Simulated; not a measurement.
EuO: what a change of kpoints.mp_grid.shift does

Level of theory: PBE+U (Eu 6 eV), collinear spin, scalar-relativistic; plane waves to 420 eV (PAW set soft_2), k-mesh 10×10×10. These are the settings of the reference run.

Cell:

```
Eu O
1.0
     0.00000    2.58778    2.58778
     2.58778    0.00000    2.58778
     2.58778    2.58778    0.00000
Eu O
1 1
Direct
  0.50000 0.50000 0.50000
  0.00000 0.00000 0.00000
```

The reference run of this cell is solved again as a single point with these keys changed:

| key | reference run | changed run |
| --- | --- | --- |
| kpoints.mp_grid.shift | not typed | [0.5, 0.5, 0.5] |

Problem. How far do the results move?

Solution. 

```
                                    quantity  reference run  changed run
energy, changed less reference (meV an atom)              0          0.0
                              pressure (GPa)            0.0          0.0
                        largest force (eV/Å)           0.00         0.00
                        gap on the mesh (eV)           0.39         0.57
                     moment of the cell (μB)           7.00         7.00
```

The energy moves by 0.0 meV an atom (0.00 eV for the cell); most telling is the gap on the mesh, from 0.39 to 0.57. It took 13 iterations. A gap taken on a mesh is an upper bound, since the band edges can lie between its points.

Caveats: the reference run: open f or d shells may hold a state above the lowest; a single point, atoms not relaxed again; semilocal functionals make gaps too small and can close them.

Cost: of two timed runs behind this (inputs of 2 atoms), the shorter took 2.1 s of wall time and the longer 2.7 s, on 8 threads of Intel Xeon 6975P-C (Granite Rapids). Of these: PBE+U cell relaxation, 2.7 s. Launch command: `dft run input.yaml --threads 8 --pin off --max-ram 14336MiB --backend cpu --events-out ev --progress --plain --runs-dir out`. The hosts were shared, so the times are rough. The program was a development build.
